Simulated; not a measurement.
# Cr chain started as a zigzag, moments started antiparallel: period, moment and channels by functional, part 2 of 4

Wanted: the relaxed geometry and the open channels of the Cr chain started as a zigzag, moments started antiparallel, by several methods.

DFT PBE, plane waves, PAW; relaxation of a chain's period (the session's first sound run).

So far, absolute moment (μB): step 2 (relaxing the period, level PBE, cutoff 420 eV) 7.91.

## 3. Bands of the perfect wire, level PBE, cutoff 420 eV

This step: DFT PBE, plane waves, PAW; channels and complex bands of a perfect chain.

At the relaxed period the Bloch states of the perfect chain are found at each energy: those that move forward count the open channels, and those that decay describe how a disturbance dies away inside the wire itself. An energy step of 0.035 eV is under the 0.039 eV that the program asks for its thermal average at 300 K.

input.yaml

```yaml
crystal:
  lattice:
    - [9.0, 0.0, 0.0]
    - [0.0, 7.5, 0.0]
    - [0.0, 0.0, 2.8493084725]
  atoms:
    - { symbol: Cr, position: [0.399953468, 0.5, 0.0], spin: 3.07 }
    - { symbol: Cr, position: [0.600046532, 0.5, 0.5], spin: -3.07 }
magnetization:
  spin_polarized: true
kpoints:
  mp_grid: { grid: [1, 1, 29] }
  band_path: { path: ["Γ", Z], npoints: 60 }
scf:
  occupations: { method: fermi_dirac, width: 0.05 }
hamiltonian:
  xc: pbe
output:
  transmission:
    e_range: [-2, 2]
    de: 0.035
    kmesh: [1, 1]
    reduced_basis: true
    leads: [[0, 0]]
  dos: { projected: true, e_range: [-6, 4] }
  write_potential: true
  write_density: true
  volumetric_format: npy
  elf: true
```

Launch:

```sh
$ dft run input.yaml --threads 4 --pin off --max-ram 8192MiB --backend cpu --events-out ev --progress --plain --runs-dir out
```

Numbers of over 12 decimals in the logs are rounded to 6 here.

Output:

```text
[...]
Crystal: 2 atoms, lattice volume = 192.328 Å³
Basis set: ecut = 420 eV, 3771 PW (Γ)
Bands: 22, of which v1, the nominal top of the filled ones, is band 14 counted from 1 (13 counted from 0)
Symmetry: 4 space group operations
[...]
k-points: 15 of 29
[...]
Starting moments: Σ|m| = 6.14 μB on 2 of 2 sites
[...]
SCF iter   1: F=—  HF=-6752.112585 eV  |F-HF|=—  |Δ(HF+E_count)|=         —  Δρ=2.29e-2 (↑2.29e-2 ↓2.29e-2)  dr2=5.99e0  dr2_m=9.50e-2  M=-0.000 μB ∫|m|=6.185 μB  β_m=0.30  ethr=3.10e-3  ⟨swp⟩=6.6  Hψ=3125  notcnv=0
[...]
SCF iter  12: F=-6750.445178 eV  HF=-6750.445178 eV  |F-HF|=4.18e-11  |Δ(HF+E_count)|=   7.63e-9  Δρ=7.89e-7 (↑3.85e-7 ↓7.89e-7)  dr2=2.00e-9  dr2_m=3.27e-10  M=0.000 μB ∫|m|=7.925 μB  ethr=1.22e-10  ⟨swp⟩=7.2  Hψ=2281  notcnv=0
SCF 1 converged in 12 iterations: F = -6750.445178 eV  dr2 = 2.00e-9
[...]
transmission: 8 of 48 steps passed
transmission: 12 of 48 steps passed
[...]
transmission: 48 of 48 steps passed
WARN: The output density's exchange-correlation potential varies sharply where the density is thin. Do not read a vacuum level from v_tot or v_xc, or from such a field of the output density. On a cell that repeats whose density bears no net charge and no dipole along the vacuum's axis use v_es (v_loc + v_h of the components); under efield.dipole_correction with no amplitude use v_es + v_field, which holds any externa [...]
NSCF: frozen V_eff on 61 k-points
SCF converged after 12 iterations
Magnetization: 0.0000 μB (14.0000 up, 14.0000 down)
Absolute magnetization: 7.9249 μB (∫|ρ↑−ρ↓|, with the PAW one-centre terms)
[...]
Per-site moments (μB) at R_I (Å): [(3.069429, 0.947193), (-3.069425, 0.947193)]
Free energy (F): -6750.445178 eV
[...]
Internal energy: -6750.434784 eV  (E = F + TS)
E sigma→0 (E₀):  -6750.439981 eV
Entropy (-TS):   -0.010393 eV (-5.197 meV/atom)
Fermi energy:    -0.549853 eV
[...]
--- Band table (eV; the first three rows and the last of 30) ---
  k-point 0 ↑: bands = [... 10 lower, -2.0401, -1.8811, -1.6175, -0.8108, -0.7155, 0.1261, 0.7796, 1.4833, ... 4 higher]
  k-point 1 ↑: bands = [... 10 lower, -2.0379, -1.8746, -1.6479, -0.8598, -0.6746, 0.1796, 0.7955, 1.4909, ... 4 higher]
  k-point 2 ↑: bands = [... 10 lower, -2.0316, -1.8560, -1.7253, -0.9819, -0.5645, 0.3140, 0.8420, 1.5124, ... 4 higher]
  k-point 14 ↓: bands = [... 10 lower, -2.1055, -1.8208, -1.1242, -0.0546, 0.6348, 0.9828, 2.0080, 2.0192, ... 4 higher]
--- Transmission ---
  basis      : 595 plane waves across, 4 finite elements along
  points     : 1, standing for a mesh of 1 x 1
  filling    : by the input's occupations and mesh, since the crystals that have channels conduct as metals do. If one of these is a semiconductor, that mesh has misplaced its level
  energies   : 115 from -2.000000 to 1.990000 eV about the Fermi level, 0.035000 eV apart; the leads are filled to 0.000000 eV, and channels, transmission and decay are at -0.005000 eV
  crystal 0  : Cr2, at the sites [0, 0], period 2.8493 Å: whole cells are its period
    offset         : up to 0.0000 Å between an atom of the period and one for which it stands
    filled         : 2.6 meV under the level at which it is neutral
    channels       : 2.000000e0 up, 2.000000e0 down
    conductance    : 2.2939e14 S/m² at 300 K; may be off by some 0.0 % by where its bands' edges are placed, 0.0 % from the distance to neutral
```

It took 64 s on 4 threads of Arm Neoverse V2, shared host; peak memory 0.72 GiB; 3.9 min of CPU time.

The column dr2 measures how far the density is from self-consistency, as an energy; F and HF (Harris–Foulkes) agree once it is small.

This step gave:

```
energy at zero smearing                                   : -6750.4400 eV
absolute moment                                           : 7.925 μB
channels at the energy nearest the Fermi level, spin up   : 2
channels at the energy nearest the Fermi level, spin down : 2
conductance of the lead as this run defines it            : 1.998 G₀
band gap                                                  : 0 eV
```

Table of open channels of the lead by energy, zero at the Fermi level:

```csv
energy (eV),spin up,spin down
-2.00,3,3
-1.90,2,2
-1.79,2,2
-1.69,2,2
-1.58,4,4
-1.48,4,4
-1.37,2,2
-1.23,4,4
-1.12,4,4
-1.02,3,3
-0.92,3,3
-0.81,3,3
-0.70,3,3
-0.60,3,3
-0.49,2,2
-0.39,2,2
-0.28,2,2
-0.18,1,1
-0.07,2,2
-0.01,2,2
0.07,2,2
0.17,2,2
0.28,2,2
0.38,2,2
0.48,2,2
0.59,1,1
0.69,2,2
0.80,2,2
0.91,2,2
1.01,2,2
1.11,2,2
1.22,3,3
1.36,2,2
1.47,2,2
1.57,3,3
1.68,1,1
1.78,1,1
1.89,1,1
1.99,1,1
```

Spin up; the slowest values at each energy, most degenerate partners merged, listed up to 1.5 1/Å. The Im kz of the slowest decaying states by energy, zero at the Fermi level:

```csv
energy (eV),decay 1 (Å⁻¹),decay 2 (Å⁻¹),decay 3 (Å⁻¹),decay 4 (Å⁻¹)
-2.000,0.210,0.508,0.643,0.794
-1.790,0.0875,0.451,0.554,0.664
-1.615,0.336,0.453,0.481,0.847
-1.405,0.160,0.246,0.286,0.737
-1.195,0.354,0.556,0.837,1.01
-0.985,0.115,0.408,0.691,0.801
-0.810,0.174,0.447,0.739,0.772
-0.600,0.186,0.477,0.735,0.770
-0.390,0.156,0.273,0.489,0.697
-0.215,0.0695,0.0803,0.380,0.490
-0.005,0.141,0.477,0.481,0.623
0.205,0.157,0.465,0.559,0.577
0.415,0.140,0.441,0.526,0.627
0.590,0.0437,0.0895,0.417,0.479
0.800,0.0859,0.378,0.411,0.717
1.010,0.0925,0.322,0.325,0.675
1.185,0.223,0.238,0.627,0.651
1.395,0.113,0.214,0.530,0.585
1.605,0.0126,0.276,0.498,0.645
1.815,0.101,0.199,0.266,0.357
```

Spin down; the slowest values at each energy, most degenerate partners merged, listed up to 1.5 1/Å. Im kz of the slowest decaying states against energy, zero at the Fermi level:

```csv
energy (eV),decay 1 (Å⁻¹),decay 2 (Å⁻¹),decay 3 (Å⁻¹),decay 4 (Å⁻¹)
-2.000,0.210,0.508,0.643,0.794
-1.790,0.0875,0.451,0.554,0.664
-1.615,0.336,0.453,0.481,0.847
-1.405,0.160,0.246,0.286,0.737
-1.195,0.354,0.556,0.837,1.01
-0.985,0.115,0.408,0.691,0.801
-0.810,0.174,0.447,0.739,0.772
-0.600,0.186,0.477,0.735,0.770
-0.390,0.156,0.273,0.489,0.697
-0.215,0.0695,0.0803,0.380,0.490
-0.005,0.141,0.477,0.481,0.623
0.205,0.157,0.465,0.559,0.577
0.415,0.140,0.441,0.526,0.627
0.590,0.0437,0.0895,0.417,0.479
0.800,0.0859,0.378,0.411,0.717
1.010,0.0925,0.322,0.325,0.675
1.185,0.223,0.238,0.627,0.651
1.395,0.113,0.214,0.530,0.585
1.605,0.0127,0.276,0.498,0.645
1.815,0.101,0.199,0.266,0.357
```

The electronic bands at the labelled points (eV, zero at the Fermi level):

```csv
point,up 13,up 14,up 15,up 16,down 13,down 14,down 15,down 16
Γ,-1.07,-0.26,-0.17,0.68,-1.07,-0.26,-0.17,0.68
halfway,-1.20,-1.03,1.05,1.57,-1.20,-1.03,1.05,1.57
Z,-0.57,0.53,1.17,1.53,-0.57,0.53,1.17,1.53
```

Spin density in the ca plane at fractional y = 0.500, with atoms of Cr within 0.2 Å of it.

Values in e/Å³, 24 rows by 15 columns, each cell a mean:
```
 0.0  0.0  0.0  0.0  0.0  0.0  0.0  0.0  0.0  0.0  0.0  0.0  0.0  0.0  0.0
 0.0  0.0  0.0  0.0  0.0  0.0  0.0  0.0  0.0  0.0  0.0  0.0  0.0  0.0  0.0
 0.0  0.0  0.0  0.0  0.0  0.0  0.0  0.0  0.0  0.0  0.0  0.0  0.0  0.0  0.0
 0.0  0.0  0.0  0.0  0.0  0.0  0.0  0.0  0.0  0.0  0.0  0.0  0.0  0.0  0.0
 0.0  0.0  0.0  0.0  0.0  0.0  0.0  0.0  0.0  0.0  0.0  0.0  0.0  0.0  0.0
 0.0  0.0  0.0  0.0  0.0  0.0  0.0  0.0  0.0  0.0  0.0  0.0  0.0  0.0  0.0
 0.0  0.0  0.0 -0.1 -0.1 -0.1 -0.1 -0.1 -0.1 -0.1 -0.1 -0.1 -0.1  0.0  0.0
-0.1 -0.1 -0.1 -0.1 -0.2 -0.3 -0.5 -0.6 -0.6 -0.5 -0.3 -0.2 -0.1 -0.1 -0.1
-0.1 -0.1 -0.1 -0.2 -0.5 -1.1 -2.0 -2.9 -2.9 -2.0 -1.1 -0.5 -0.2 -0.1 -0.1
-0.1 -0.1 -0.1 -0.2 -0.6 -1.5 -3.0 -4.5 -4.5 -3.0 -1.5 -0.6 -0.2 -0.1 -0.1
 0.0  0.0  0.0 -0.1 -0.3 -0.8 -1.4 -1.9 -1.9 -1.4 -0.8 -0.3 -0.1  0.0  0.0
 0.2  0.1  0.1  0.0 -0.1 -0.2 -0.3 -0.4 -0.4 -0.3 -0.2 -0.1  0.0  0.1  0.1
 0.9  0.8  0.6  0.3  0.1  0.0  0.0 -0.1 -0.1  0.0  0.0  0.1  0.3  0.6  0.8
 3.6  3.0  1.7  0.8  0.3  0.1  0.1  0.0  0.0  0.1  0.1  0.3  0.8  1.7  3.0
 4.5  3.6  2.0  0.9  0.3  0.2  0.1  0.1  0.1  0.1  0.2  0.3  0.9  2.0  3.6
 1.5  1.3  0.8  0.4  0.2  0.1  0.1  0.1  0.1  0.1  0.1  0.2  0.4  0.8  1.3
 0.2  0.2  0.2  0.1  0.1  0.1  0.1  0.1  0.1  0.1  0.1  0.1  0.1  0.2  0.2
 0.1  0.1  0.1  0.0  0.0  0.0  0.0  0.0  0.0  0.0  0.0  0.0  0.0  0.1  0.1
 0.0  0.0  0.0  0.0  0.0  0.0  0.0  0.0  0.0  0.0  0.0  0.0  0.0  0.0  0.0
 0.0  0.0  0.0  0.0  0.0  0.0  0.0  0.0  0.0  0.0  0.0  0.0  0.0  0.0  0.0
 0.0  0.0  0.0  0.0  0.0  0.0  0.0  0.0  0.0  0.0  0.0  0.0  0.0  0.0  0.0
 0.0  0.0  0.0  0.0  0.0  0.0  0.0  0.0  0.0  0.0  0.0  0.0  0.0  0.0  0.0
 0.0  0.0  0.0  0.0  0.0  0.0  0.0  0.0  0.0  0.0  0.0  0.0  0.0  0.0  0.0
 0.0  0.0  0.0  0.0  0.0  0.0  0.0  0.0  0.0  0.0  0.0  0.0  0.0  0.0  0.0
```
Columns run along c (2.8 Å), rows up along a (9.0 Å). Atoms in or near the plane, at fractional coordinates: Cr at (0.00, 0.40), Cr at (0.50, 0.60).

Electrostatic potential energy in the ca plane at fractional y = 0.500, with atoms of Cr within 0.2 Å of it. With pseudopotentials it is smooth inside the atoms' cores, unlike the true potential.

Ten even steps from '0' (-40 eV) to '9' (3 eV), each cell a mean:
```
999999999999999
999999999999999
999999999999999
999999999999999
999999999999999
999999999999999
999988777788999
998864222246889
988520000002588
987510000001578
888631000013688
667776444467776
112467888876421
000137899873100
000036899863000
001358899885310
556788999988765
888999999999988
999999999999999
999999999999999
999999999999999
999999999999999
999999999999999
999999999999999
```
Columns run along c (2.8 Å; values clipped at the 3rd and 97th percentile), rows up along a (9.0 Å). Atoms in or near the plane, at fractional coordinates: Cr at (0.00, 0.40), Cr at (0.50, 0.60).

ELF in the ca plane at fractional y = 0.500, with atoms of Cr within 0.2 Å of it. It is the smooth field of the valence electrons, not physical close to the nuclei.

Ten even steps from '_' (0.00) to '@' (0.94), each cell a mean:
```
______________________________
______________________________
..............................
::::::::::::........::::::::::
==------::::::....::::::------
====----::............::----==
====--::................::--==
==--::..::--==++++==--::..::--
==--..::==##%%@@@@%%##==::..--
++--..::++%%@@@@@@@@%%++::..--
++==--::--++##%%%%##++--::--==
----::::::::--------::::::::--
++++==--::::--====--::::--==++
@@@@%%**--..--++++--..--**%%@@
@@@@%%**--..::====::..--**%%@@
####**==::..::====::..::==**##
::::::....::--====--::....::::
........::--========--::......
....::::::--========--::::::..
....::::::------------::::::..
..........::::::::::::........
______________________________
______________________________
______________________________
```
Columns run along c (2.8 Å), rows up along a (9.0 Å). Atoms in or near the plane, at fractional coordinates: Cr at (0.00, 0.40), Cr at (0.50, 0.60).

By hand: the program gives 2.2939 × 10^14 S/m² over the cell's cross-section of 67.50 Å² = 6.750 × 10^-19 m², so one cell conducts 1.548 × 10^-4 S. Divided by G0 = 2e²/h = 7.748 × 10^-5 S this is 2.00 G0, a resistance of 6.46 kΩ.

At the computed energy nearest the Fermi level there are 2 spin-up and 2 spin-down channels, and the thermal average gives 2.00 G₀.

## 4. The relaxed wire

This step: DFT PBEsol, plane waves, PAW; relaxation of a chain's period.

The relaxation is repeated under another functional. PBEsol weakens PBE's gradient terms and usually lands between LDA and PBE.

input.yaml

```yaml
crystal:
  lattice:
    - [9.0, 0.0, 0.0]
    - [0.0, 7.5, 0.0]
    - [0.0, 0.0, 4.6637291855]
  atoms:
    - { symbol: Cr, position: [0.431118089, 0.5, 0.0], spin: 5.0 }
    - { symbol: Cr, position: [0.568881911, 0.5, 0.5], spin: -5.0 }
magnetization:
  spin_polarized: true
kpoints:
  mp_grid: { grid: [1, 1, 18] }
scf:
  occupations: { method: fermi_dirac, width: 0.05 }
hamiltonian:
  xc: pbesol
relax:
  cell: { fix: [a, b, alpha, beta, gamma] }
  max_steps: 60
```

Output:

```text
[...]
Crystal: 2 atoms, lattice volume = 314.802 Å³
Basis set: ecut = 420 eV, 6133 PW (Γ), exchange–correlation on 128×108×64 points (8 copies of the dense FFT grid, shifted against one another)
Bands: 23, of which v1, the nominal top of the filled ones, is band 14 counted from 1 (13 counted from 0)
Symmetry: 4 space group operations
[...]
-0.000000      -0.000000      -0.032826
  P = ⅓ Tr σ = -0.0437 GPa (-0.437 kbar)
--- Relaxed structure (13 steps of the walk, 13 accepted, 1 SCFs on fresh bases) ---
[...]
cell:  # Å, volume = 187.5053 Å³
    - [9.0, 0, 0]
    - [0, 7.5, 0]
    - [0, 0, 2.777857]
  atoms:
    - { symbol: Cr, position: [0.407962, 0.500000, 0.0] }
    - { symbol: Cr, position: [0.592038, 0.500000, 0.500000] }
[key lines of the parts left out:]
SCF converged after 11 iterations
Magnetization: -0.0000 μB (14.0000 up, 14.0000 down)
Free energy (F): -6692.563282 eV
Fermi energy:    -0.542907 eV
```

The job ended after 45 s (4 threads; peak memory 0.6 GiB).

The steps of the relaxation:

```csv
step,energy less that of the first step (eV),largest force component (eV/Å),pressure (GPa),volume (Å³)
1,0.0000,0.3531,-0.65,314.80
2,-0.1130,0.2125,-0.59,304.53
3,-0.2453,0.0190,-0.47,289.18
4,-0.3521,0.2071,-0.39,274.10
5,-0.5024,0.1661,-0.51,258.71
6,-0.6781,0.0416,-0.70,243.27
7,-0.8887,0.1031,-0.88,227.87
8,-1.1343,0.1364,-0.92,212.49
9,-1.3142,0.1760,-0.57,196.75
10,-1.3383,0.0667,0.39,181.53
11,-1.3546,0.1654,0.03,187.74
12,-1.3615,0.0248,-0.06,187.98
13,-1.3618,0.0039,-0.04,187.51
14*,-1.3595,0.0034,-0.04,187.51
```

Relaxation steps marked * repeat the geometry before them on a plane-wave basis chosen anew for their cell, so energy and pressure can jump there.

Forces are held to the 4 operations that the run works with; a distortion that breaks them can't arise in this run.

```csv
cell as run,before,after,change
c (Å),4.664,2.778,-40.4 %
```

The atoms that moved most (Å, along periodic axes as changes of fractional coordinates times the final cell, across vacuum about the mean position):

```csv
atom,dx,dy,dz,length
Cr1,-0.208,0.000,0.000,0.208
Cr2,0.208,0.000,0.000,0.208
```

The relaxed structure:

```cif
data_structure
_symmetry_space_group_name_H-M 'P 1'
_symmetry_Int_Tables_number 1
_cell_length_a 9.0000
_cell_length_b 7.5000
_cell_length_c 2.7779
_cell_angle_alpha 90.000
_cell_angle_beta 90.000
_cell_angle_gamma 90.000
_cell_volume 187.51
loop_
_atom_site_label
_atom_site_type_symbol
_atom_site_fract_x
_atom_site_fract_y
_atom_site_fract_z
_atom_site_occupancy
Cr1 Cr 0.40796 0.50000 0.00000 1
Cr2 Cr 0.59204 0.50000 0.50000 1
```

The cell's length comes to 2.778 Å, -2.5 % against the first run, with an absolute moment of 6.90 μB a cell. That is -40 % against the start, more than a small adjustment.

## 5. Bands of the perfect wire, level PBEsol, cutoff 420 eV

This step: DFT PBEsol, plane waves, PAW; channels and complex bands of a perfect chain.

The channels are counted again under PBEsol, at the period that it gave.

input.yaml

```yaml
crystal:
  lattice:
    - [9.0, 0.0, 0.0]
    - [0.0, 7.5, 0.0]
    - [0.0, 0.0, 2.7778568921]
  atoms:
    - { symbol: Cr, position: [0.407962231, 0.5, 0.0], spin: 2.59 }
    - { symbol: Cr, position: [0.592037769, 0.5, 0.5], spin: -2.59 }
magnetization:
  spin_polarized: true
kpoints:
  mp_grid: { grid: [1, 1, 29] }
  band_path: { path: ["Γ", Z], npoints: 60 }
scf:
  occupations: { method: fermi_dirac, width: 0.05 }
hamiltonian:
  xc: pbesol
output:
  transmission:
    e_range: [-2, 2]
    de: 0.035
    kmesh: [1, 1]
    reduced_basis: true
    leads: [[0, 0]]
  dos: { projected: true, e_range: [-6, 4] }
```

Output:

```text
[...]
Crystal: 2 atoms, lattice volume = 187.505 Å³
Basis set: ecut = 420 eV, 3687 PW (Γ)
Bands: 21, of which v1, the nominal top of the filled ones, is band 14 counted from 1 (13 counted from 0)
Symmetry: 4 space group operations
[...]
k-points: 15 of 29
[...]
Starting moments: Σ|m| = 5.18 μB on 2 of 2 sites
[...]
--- Transmission ---
  basis      : 595 plane waves across, 4 finite elements along
  points     : 1, standing for a mesh of 1 x 1
[...]
crystal 0  : Cr2, at the sites [0, 0], period 2.7779 Å: whole cells are its period
[...]
filled         : 6.0 meV over the level at which it is neutral
    channels       : 2.000000e0 up, 2.000000e0 down
[...]
[key lines of the parts left out:]
SCF converged after 12 iterations
Magnetization: 0.0000 μB (14.0000 up, 14.0000 down)
Free energy (F): -6692.564197 eV
Fermi energy:    -0.556159 eV
```

Elapsed: 72 s, on 4 threads; peak memory 0.8 GiB.

The open channels of the lead by energy, zero at the Fermi level:

```csv
energy (eV),spin up,spin down
-2.00,2,2
-1.90,2,2
-1.79,4,4
-1.69,4,4
-1.58,3,3
-1.48,2,2
-1.37,3,3
-1.23,3,3
-1.12,3,3
-1.02,3,3
-0.92,3,3
-0.81,3,3
-0.70,3,3
-0.60,3,3
-0.49,2,2
-0.39,2,2
-0.28,2,2
-0.18,1,1
-0.07,2,2
-0.01,2,2
0.07,2,2
0.17,2,2
0.28,2,2
0.38,2,2
0.48,1,1
0.59,2,2
0.69,2,2
0.80,2,2
0.91,3,3
1.01,3,3
1.11,3,3
1.22,1,1
1.36,2,2
1.47,1,1
1.57,3,3
1.68,1,1
1.78,1,1
1.89,3,3
1.99,3,3
```

At the computed energy nearest the Fermi level there are 2 spin-up and 2 spin-down channels, and the thermal average gives 2.00 G₀.

(Part 2 of 4 ends here.)

[Logs are printed without paths, hosts, clocks, repeated set-up lines and the standing remarks that a program may print on its own settings, such as how far it seeks lower states.]

[Hosts, paths, dates, database ids (printed as entryN), source tags and the programs' standing remarks are cut or masked in the printed files.]
